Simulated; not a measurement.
**Competing defect configurations in α-quartz SiO2, charge +1**

Calculated with an electronic-structure code (density functional theory, PAW, plane waves); no spin–orbit coupling unless a column names it. Supercell Si22NaO48, charge +1, a = 9.902 Å, b = 9.902 Å, c = 10.886 Å, α = 90.00°, β = 90.00°, γ = 120.00°, the single k point (¼, ¼, ¼). All starts hold the same atoms, so total energies compare directly. Each was relaxed with PBEsol in a fixed cell; other functionals are single points on PBEsol atoms.

Starts (places in fractions of the cell):
- start 1: Na started on a Si site and a Si vacancy, 4.40 Å apart at the start at (0.265, 0.265, 0.500; 0.235, 0.000, 0.167)
- start 2: Na started on a Si site and a Si vacancy, 4.43 Å apart at the start at (0.265, 0.265, 0.500; 0.735, 0.500, 0.667)
- start 3: Na started on a Si site and a Si vacancy, 3.08 Å apart at the start at (0.265, 0.265, 0.500; 0.235, 0.000, 0.667)
- start 4: Na started on a Si site and a Si vacancy, 7.36 Å apart at the start at (0.265, 0.265, 0.500; 0.265, 0.765, 0.000)

**Question.** Which start is likely to end lowest, and by about how much?

**Answer.** PBEsol: start 3, by 3.70 eV over the next; r²SCAN: start 3, by 4.37 eV over the next; HSE06: start 3, by 4.12 eV over the next of those run.

| start | PBEsol energy above the lowest (eV) | r²SCAN energy above the lowest (eV) | HSE06 energy above the lowest (eV) | moment (μB, PBEsol) | nearest atoms at the end (Å) |
| --- | --- | --- | --- | --- | --- |
| start 1 | 5.31 | 5.05 | 5.06 | 8.0‡ | O 2.18, O 2.25, O 2.26, O 2.50 |
| start 2 | 3.70 | 4.37 | 4.12 | 6.0‡ | O 2.16, O 2.21, O 2.21, O 2.38 |
| start 3 | 0.00 | 0.00 | 0.00 | 6.0‡ | O 2.26, O 2.32, O 2.44, O 2.47 |
| start 4 | 5.70 | 5.43 | – | 8.0‡ | O 2.19, O 2.19, O 2.20, O 2.23 |

The functionals agree on the lowest. By HSE06 the Boltzmann weight of the second against the lowest is about 2e-21 at 1000 K, before site counts and vibrations. In start 1, start 2, start 3 an atom moved over 1.2 Å, so the end is another structure than the start's name says. The ends differ in spin, and semilocal functionals are unreliable for the order of spin states.

Nearest atoms count from the first placed atom, else from the first vacant site. Each end is a point of small forces, not tested as a minimum, and a lower structure may exist that no start reached.

‡ the moment rose above its start, and no run at lower spin was made to compare.

Wall time of the runs with 71 atoms in the input: r2SCAN single point (4 runs), 6.4 to 13 s each on one NVIDIA GB200 or GB300 GPU, with 8 threads; HSE06 single point (3 runs), 29 to 31 s each on one NVIDIA GB200 GPU, with 8 threads; PBEsol relaxation (4 runs), 21 to 39 s each on one NVIDIA GB200 or GB300 GPU, with 8 threads. They ran on one NVIDIA GB200 or GB300 GPU, with 8 threads of Arm Neoverse V2. Launch command of the longest: `dft run in.yaml --threads 8 --pin off --max-ram 118750MiB --runs-dir r --events-out ev --progress --plain --backend cuda --devices 0,`. Each time covers all that its run computed. The hosts were shared, so the times are rough. The program was a development build.
